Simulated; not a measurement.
All numbers below come from DFT PBE, scalar-relativistic, plane waves, PAW. All cells share a 420 eV cutoff and Γ-centred k meshes spaced at most about 0.3 Å⁻¹ (2π included). No spin polarisation in the final relaxations.

All energies are static (0 K, no zero-point motion).

Compare these two cells of MgZn3O4, each relaxed at this level.

A. Space group Cmmm (No. 65), orthorhombic, a = 6.092 Å, b = 8.620 Å, c = 3.054 Å. Mg is surrounded by 6 O at 2.14 Å; Zn on a site of symmetry mmm is surrounded by 6 O at 2.17–2.18 Å; Zn on a site of symmetry 2/m is surrounded by 6 O at 2.16 Å; O on a site of symmetry m2m is surrounded by 1 Mg at 2.14 Å and 5 Zn at 2.16–2.17 Å; around O on a site of symmetry 2mm lie 2 Mg at 2.14 Å and 4 Zn at 2.16–2.18 Å.

B. Space group Pmmm (No. 47), orthorhombic, a = 3.054 Å, b = 4.309 Å, c = 6.095 Å. Around Mg lie 6 O at 2.13–2.15 Å; Zn on a site of symmetry mm2 has 6 O at 2.15–2.16 Å; Zn on a site of symmetry mmm has 6 O at 2.15–2.18 Å; around O on a site of symmetry mm2 lie 2 Mg at 2.13 Å and 4 Zn at 2.15–2.18 Å; O on a site of symmetry mmm has 2 Mg at 2.15 Å and 4 Zn at 2.15 Å; 1 more site not described.

Task: Which arrangement of the elements on these sites is preferred, and by what margin?

Result: They are level within the accuracy (under 1 meV/atom apart). The two share one framework of sites and differ in which element sits where. A has Mg and Zn ordered on rock salt sites, space group Cmmm (No. 65), 10.0 Å³/atom and a gap of 1.19 eV on its mesh; B has Mg and Zn ordered on rock salt sites, space group Pmmm (No. 47), 10.0 Å³/atom and a gap of 1.17 eV. Counting O atoms around Mg and Zn (those within 1.25 times the shortest such distance or 1.15 times the sum of covalent radii, 1.27 where that leaves under three), A and B both have Mg 6, Zn 6. Both come from invented guesses. A third cell relaxed alike, in P-43m, lies 90 meV/atom below the lower of the two.

Kohn–Sham gaps at this level usually fall short of measured ones. Cells relaxed within their symmetry can be saddle points.

Cost: 3 of the runs behind this (PBE cell relaxation; inputs of 8 atoms) took 69 s to 2.2 min of wall time each, on one thread of Intel Xeon at 2.5 GHz (Skylake/Cascade Lake). Launch command: `dft run input.yaml --threads 1 --pin off --max-ram 2560MiB --backend cpu --events-out ev --progress --plain --runs-dir out`. The hosts were shared, and the program was a development build.
